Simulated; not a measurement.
Input

```yaml
crystal:
  lattice:
    - [14.0, 0.0, 0.0]
    - [0.0, 14.4, 0.0]
    - [0.0, 0.0, 14.8]
  atoms:
    - { symbol: Ta, position: [0.5, 0.5, 0.5], spin: 5.0 }
  symmetry: { detect: false, time_reversal: true }
hamiltonian:
  xc: revpbe
  pseudopotentials:
    kind: paw
    paw:
      Ta: "pseudopotentials/Ta.paw"
basis:
  ecutwfc: 420
  fft_grid_basis: typed
kpoints:
  mp_grid: { grid: [1, 1, 1], shift: [0, 0, 0] }
magnetization:
  spin_polarized: true
scf:
  occupations: { method: fermi_dirac, width: 0.01 }
```

Output

```
Warning: where an SCF of this run starts from atoms to list the orders of its open shells, Ta (site 0, from 0) starts with 3.00 μB on its 5d shell, in the place of the 5.00 μB that the deck gives it: its open shells can hold no more by Hund's first rule. To start from spheres of the given moment, type scf.initial_density.shell_occupations: []
Engine: dft, x86_64-unknown-linux-gnu
Pseudopotentials: kind: paw
Pseudopotential: Ta, paw, valence charge 13, recommended cutoff 420 eV (normal) 
Functional definition: revPBE
  parameter kappa = 1.245
  parameter beta = 0.06672455060314922
  exchange = pbe_x(kappa = kappa, mu = beta*pi^2/3)
  correlation = pbe_c(beta = beta)
Crystal: 1 atoms, lattice volume = 2983.680 Å³
Basis set: ecut = 420 eV, 58327 PW (Γ)
Bands: 13, of which v1, the nominal top of the filled ones, is band 7 counted from 1 (6 counted from 0)
Symmetry: 1 space group operations
k-points: 1
Non-local potential: Ta, projectors of the file, l = 0: 3, l = 1: 2, l = 2: 2, l = 3: 1
PAW form: soft (Blöchl's): semilocal exchange-correlation on the pseudo side does not see the compensation charge
PAW frozen core: Ta, regenerated for the run's functional, and the local potential with it (the file was generated under x = pbe(κ = 0.804, μ = 0.2195149727645171), c = pbe(β = 0.06672455060314922))
PAW one-centre angular grid: Ta, 590 points (default); XC on 64 Gauss nodes
Initial density: superposition of atomic densities (neutral atoms: chi_scale 0, normalization atom)
Starting moments: Σ|m| = 5 μB on 1 of 1 site
Initial wavefunctions: pseudopotential atomic-orbital guess
Functional: x = revpbe(κ = 1.245, μ = 0.2195149727645171), c = pbe(β = 0.06672455060314922)
iter 1 solved again at ethr=5.55e-5 eV; its pass at ethr=3.10e-3 eV (dr2=7.22e-3 eV) is discarded
SCF iter   1: F=—  HF=-9933.178627 eV  |F-HF|=—  |Δ(HF+E_count)|=         —  Δρ=4.73e-4 (↑4.73e-4 ↓3.50e-4)  dr2=8.47e-3  dr2_m=3.90e-3  M=3.000 μB ∫|m|=3.006 μB  β_m=0.30  ethr=5.55e-5  ⟨swp⟩=2.5  Hψ=223  notcnv=0
Mixer restart at iter 1: flushing history
spin=Collinear: Resta preconditioning applied to the charge; magnetization (m = ρ↑ − ρ↓) channel mixes plain (no charge-response kernel on spin).
SCF iter   2: F=—  HF=-9933.197664 eV  |F-HF|=—  |Δ(HF+E_count)|=         —  Δρ=3.36e-3 (↑3.36e-3 ↓2.43e-4)  dr2=1.13e-1  dr2_m=7.86e-2  M=3.000 μB ∫|m|=3.008 μB  β_m=0.30  ethr=5.55e-5  ⟨swp⟩=2.5  Hψ=51  notcnv=0
Mixer restart at iter 2: flushing history
SCF iter   3: F=—  HF=-9933.726835 eV  |F-HF|=—  |Δ(HF+E_count)|=         —  Δρ=4.94e-3 (↑4.94e-3 ↓1.77e-4)  dr2=2.39e-1  dr2_m=1.69e-1  M=3.000 μB ∫|m|=3.015 μB  β_m=1.00  ethr=5.55e-5  ⟨swp⟩=3.0  Hψ=53  notcnv=0
SCF iter   4: F=—  HF=-9933.553471 eV  |F-HF|=—  |Δ(HF+E_count)|=   1.73e-1  Δρ=2.26e-4 (↑2.26e-4 ↓1.57e-4)  dr2=5.51e-4  dr2_m=8.82e-4  M=3.000 μB ∫|m|=3.023 μB  β_m=0.30  ethr=3.85e-4  ⟨swp⟩=3.0  Hψ=69  notcnv=0
SCF iter   5: F=—  HF=-9933.554910 eV  |F-HF|=—  |Δ(HF+E_count)|=   1.44e-3  Δρ=1.65e-4 (↑1.65e-4 ↓1.14e-4)  dr2=1.96e-4  dr2_m=4.81e-4  M=3.000 μB ∫|m|=3.024 μB  β_m=0.61  ethr=4.24e-6  ⟨swp⟩=2.5  Hψ=54  notcnv=0  defer=1
SCF iter   6: F=—  HF=-9933.556633 eV  |F-HF|=—  |Δ(HF+E_count)|=   1.72e-3  Δρ=2.65e-5 (↑2.65e-5 ↓1.82e-5)  dr2=1.34e-5  dr2_m=1.14e-5  M=3.000 μB ∫|m|=3.025 μB  β_m=0.59  ethr=1.51e-6  ⟨swp⟩=2.5  Hψ=54  notcnv=0  defer=1
SCF iter   7: F=—  HF=-9933.556680 eV  |F-HF|=—  |Δ(HF+E_count)|=   4.67e-5  Δρ=2.92e-6 (↑2.92e-6 ↓2.48e-6)  dr2=2.62e-7  dr2_m=1.14e-7  M=3.000 μB ∫|m|=3.025 μB  β_m=0.77  ethr=1.03e-7  ⟨swp⟩=2.0  Hψ=39  notcnv=0  defer=1
SCF iter   8: F=—  HF=-9933.556681 eV  |F-HF|=—  |Δ(HF+E_count)|=   1.49e-6  Δρ=1.09e-6 (↑1.09e-6 ↓8.33e-7)  dr2=2.93e-8  dr2_m=1.70e-8  M=3.000 μB ∫|m|=3.025 μB  β_m=0.88  ethr=2.01e-9  ⟨swp⟩=2.0  Hψ=38  notcnv=0  defer=1
SCF iter   9: F=—  HF=-9933.556681 eV  |F-HF|=—  |Δ(HF+E_count)|=   1.08e-7  Δρ=8.30e-7 (↑8.30e-7 ↓5.32e-7)  dr2=5.91e-9  dr2_m=1.05e-8  M=3.000 μB ∫|m|=3.025 μB  β_m=0.94  ethr=2.25e-10  ⟨swp⟩=1.0  Hψ=76  notcnv=0
SCF iter  10: F=—  HF=-9933.556681 eV  |F-HF|=—  |Δ(HF+E_count)|=   7.80e-8  Δρ=6.64e-7 (↑6.64e-7 ↓3.00e-7)  dr2=5.90e-9  dr2_m=4.91e-9  M=3.000 μB ∫|m|=3.025 μB  β_m=0.97  ethr=4.55e-11  ⟨swp⟩=3.0  Hψ=54  notcnv=0
SCF iter  11: F=-9933.556681 eV  HF=-9933.556681 eV  |F-HF|=2.95e-10  |Δ(HF+E_count)|=   3.72e-8  Δρ=1.34e-7 (↑1.34e-7 ↓1.16e-7)  dr2=1.59e-9  dr2_m=2.59e-10  M=3.000 μB ∫|m|=3.025 μB  ethr=4.54e-11  ⟨swp⟩=3.0  Hψ=58  notcnv=0
SCF 1 converged in 11 iterations: F = -9933.556681 eV  dr2 = 1.59e-9
iteration 11: the least curvature of the free energy that was read at this close is 0.001 (0.096 in the run's own bands): near zero (its residual is 0.006), and the free energy falls along no way that was tried (none was if the reading's last walks met no value under 0.05)
SCF converged after 11 iterations
Magnetization: 3.0000 μB (8.0000 up, 5.0000 down)
Absolute magnetization: 3.0266 μB (∫|ρ↑−ρ↓|, with the PAW one-centre terms)
Spin contamination: 0.0079 ħ² per cell (⟨S²⟩ above its minimum at these occupations)
Per-site moments (μB) at R_I (Å): [(3.000045371010385, 5.775)]
Free energy (F): -9933.556681 eV
Harris-Foulkes:  -9933.556681 eV  (|F-HF|=2.95e-10)
Internal energy: -9933.556681 eV  (E = F + TS)
E sigma→0 (E₀):  -9933.556681 eV
Fermi energy:    -3.834169 eV
--- Per-component energies (eV) ---
  E_band       = -400.512492
  E_kinetic    = 357.935885
  E_local      = -2431.882591  (includes V_loc(G=0)·N_el)
  E_nonlocal   = 14.839541
  E_hartree    = 981.316741
  E_xc         = -212.314489
  E_vxc        = -194.835386  (∫ρ·V_xc dr)
  E_paw        = -8403.813327  (= ΣΔE_a)
  E_vpaw       = -109.203676  (= ΣTr[D̂ρ^β])
  E_aug_tail   = 0.000150  (compensation charges beyond the density's cutoff)
  E_ewald      = -239.619320
  E_core_change = -0.019271  (= ΣΔE_core)
  E_smearing   = -0.000000  (= −TS)
  E_closure    = -0.000000  (closes the sum)
  Σ components = -9933.556681   (vs F -9933.556681, Δ=0.00e0)
--- Band table (eV) ---
  k-point 0 ↑: bands = ["-72.8924", "-39.5188", "-39.5187", "-39.5187", "-5.5807", "-4.1981", "-4.1981", "-4.1980", "-3.4744", "-3.4743", "-1.3607", "-1.3597", "-1.3586"]
  k-point 0 ↓: bands = ["-71.9332", "-38.1774", "-38.1774", "-38.1774", "-4.4236", "-2.6009", "-2.6008", "-2.0343", "-2.0341", "-2.0340", "-0.8565", "-0.8546", "-0.8518"]
```

Time and hardware: the run behind this took 39 s of wall time on 2 threads (processor not recorded). The program was a development build.
